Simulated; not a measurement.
Level of theory: DFT PBE, scalar-relativistic, plane waves, PAW. All cells share a 420 eV cutoff and Γ-centred k meshes spaced about 0.3 Å⁻¹ or finer (0.25 for metals, 2π included). No spin polarisation.

Temperature and zero-point effects are left out.

Two relaxed structures of Bi2S3:

A.

```
CELL_PARAMETERS angstrom
4.05582 0.00000 0.00000
-2.02791 3.51244 0.00000
0.00000 0.00000 10.40183
ATOMIC_POSITIONS crystal
Bi 0.33333 0.66667 0.18063
Bi 0.66667 0.33333 0.81937
S 0.33333 0.66667 0.68138
S 0.66667 0.33333 0.31862
S 0.00000 0.00000 0.00000
```

B.

```
CELL_PARAMETERS angstrom
7.92014 0.00000 0.00000
0.00000 7.92014 0.00000
0.00000 0.00000 3.98785
ATOMIC_POSITIONS crystal
Bi 0.69928 0.19928 0.93002
Bi 0.19928 0.30072 0.06998
Bi 0.30072 0.80072 0.93002
Bi 0.80072 0.69928 0.06998
S 0.50000 0.50000 0.00000
S 0.00000 0.00000 0.00000
S 0.85962 0.35962 0.45456
S 0.35962 0.14038 0.54544
S 0.14038 0.64038 0.45456
S 0.64038 0.85962 0.54544
```

Task: Which would you expect to be lower, and how large is the difference?

Result: A is lower, by 158 meV/atom. A has space group P-3m1 (No. 164), 29.6 Å³/atom and a gap of 1.07 eV on its mesh; B has space group P-42_1m (No. 113), 25.0 Å³/atom and a gap of 0.20 eV. Counting S atoms around Bi (those within 1.25 times the shortest such distance or 1.15 times the sum of covalent radii; a plus sign parts nearer from farther groups), A has Bi 3+3 and B has Bi 4+2. In A, around Bi lie 3 S at 2.75 Å and 3 S at 3.00 Å; S on a site of symmetry 3m has 3 Bi at 2.75 Å; S on a site of symmetry -3m has 6 Bi at 3.00 Å. In B, Bi is surrounded by 4 S at 2.61–2.87 Å and 2 S at 3.13 Å; around S on a site of symmetry -4 lie 4 Bi at 2.87 Å; S on a site of symmetry m is surrounded by 2 Bi at 2.61–2.76 Å, 2 Bi at 3.13 Å and 1 S at 3.14 Å. Both come from trial cells of a structure search. The part of the Crystallography Open Database at hand lists Bi2S3 in space group No. 62, which no cell shown has.

No dispersion correction is applied, so the spacing and binding between layers, chains or molecules are poorly described (P-3m1), and this can change margins and order among such cells. Spin–orbit coupling, which can matter for Bi, is left out. Kohn–Sham gaps at this level usually fall short of measured ones. The missing spin–orbit coupling can work the other way here. Small gaps are read on the mesh alone, and bands can cross between its points. With atoms moved at random, A came back. B had no clear such test and can be a saddle point.

Wall time of the runs, where recorded: PBE cell relaxation (2 runs, 5 to 10 atoms), 2.5 to 14 min each on one thread; PBE phonon run, 10 min on 3 threads. They ran on Arm Neoverse V1. Launch command of the longest: `dft run input.yaml --threads 1 --pin off --max-ram 2560MiB --backend cpu --events-out ev --progress --plain --runs-dir out`. This isn't a like-for-like benchmark. The hosts were shared, and the program was a development build.
